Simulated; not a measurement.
Is this Mo2N structure a true minimum?

The cell was found from a structure generator's guess, not taken from experiment.

Theory: DFT PBE, scalar-relativistic, plane waves, PAW. Settings: cutoff 420 eV, Γ-centred mesh 16×16×12 on the computed 3-atom cell, Gaussian smearing of 0.10 eV; no spin polarisation.

The cell below (3 atoms, space group P4/mmm (No. 123)) is relaxed within its symmetry.

```cif
data_structure
_symmetry_space_group_name_H-M 'P 1'
_symmetry_Int_Tables_number 1
_cell_length_a 2.9735
_cell_length_b 2.9735
_cell_length_c 4.1743
_cell_angle_alpha 90.000
_cell_angle_beta 90.000
_cell_angle_gamma 90.000
_cell_volume 36.91
loop_
_atom_site_label
_atom_site_type_symbol
_atom_site_fract_x
_atom_site_fract_y
_atom_site_fract_z
_atom_site_occupancy
Mo1 Mo 0.00000 0.00000 0.00000 1
Mo2 Mo 0.50000 0.50000 0.50000 1
N1 N 0.50000 0.50000 0.00000 1
```

For the test a repeat of it with 6 atoms (edges 2.97, 4.17, 5.95 Å) was strained at random (σ = 1.5 % a component), the atoms were moved at random (σ = 0.05 Å), and all was relaxed again on a coarse 8×6×4 mesh (in the run’s order of axes) with 0.20 eV smearing, with no symmetry imposed.

Task: Does it come back?

Result: It returns, within 1 meV/atom of the unmoved cell on that mesh and with the same symmetry when read at 0.1 Å (Cm at 0.01 Å, so small strains and shifts remain). So it is stable against the distortions that fit this cell and that this random move excites. Modes that don't fit the cell aren't tested.

Wall times, where recorded: PBE single point (6 atoms), 6.9 s; PBE cell relaxation (2 runs, 3 to 6 atoms), 26 s to 2.2 min each. They ran on one thread of Arm Neoverse V2. Launch command: `dft run input.yaml --threads 1 --pin off --max-ram 3072MiB --backend cpu --events-out ev --progress --plain --runs-dir out`. Each time covers all that its run computed. The hosts were shared, and the program was a development build.
